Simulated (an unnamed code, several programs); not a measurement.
Wurtzite SnSe, relaxed with r2SCAN in the unnamed code (plane waves, PAW): it is hexagonal, P6_3mc (No. 186); a = 5.075 Å, c = 6.174 Å in the conventional setting, 34.42 Å³ an atom. Around Sn lie 5 Se at 2.80–3.38 Å; around Se lie 5 Sn at 2.80–3.38 Å. The cell was then scaled with its shape and fractional coordinates held, which makes it stiffer than a relaxed compression. The cell comes from a prototype generator: it can be a known phase or a hypothetical one. Spin polarisation is off.

| V (Å³/atom) | E (meV/atom) |
| --- | --- |
| 32.358 | 16.69 |
| 34.423 | 0.00 |
| 35.456 | 3.57 |
| 36.488 | 13.60 |

Problem. Pass a cubic E = c₀ + c₁u + c₂u² + c₃u³, with u = V − 34.681 Å³, through these points.

Solution. c₀ = 0.22, c₁ = +1.765, c₂ = 3.422, c₃ = -0.1674 (meV and Å³).

Problem. Where is the minimum, and what bulk modulus follows?

Solution. dE/du = 0 at u = -0.253, so V₀ = 34.43 Å³. B = V₀ d²E/dV² = 34.43 × (2c₂ + 6c₃u) = 34.43 × 7.098 = 244 meV/Å³, and 1 meV/Å³ is 0.16022 GPa: 39 GPa. A third-order Birch-Murnaghan fit to all five points gives 34.42 Å³ and 39 GPa.

Problem. Predict the energy and the pressure at the withheld volume, 33.390 Å³.

Solution. With u = -1.291: E ≈ 4.00 meV and P = −dE/dV ≈ +1.27 GPa. The run gives 3.96 meV and, from its stress, +1.26 GPa.

Cost: 5 of the runs behind this (r2SCAN single point; inputs of 4 atoms) took 10 to 11 s of wall time each (median 11 s), on 2 threads of Arm Neoverse V1. Launch command: `dft run input.yaml --threads 2 --pin off --max-ram 2764MiB --backend cpu --events-out ev --progress --plain --runs-dir out`. The hosts were shared, so the times are rough. The unnamed code was a development build.
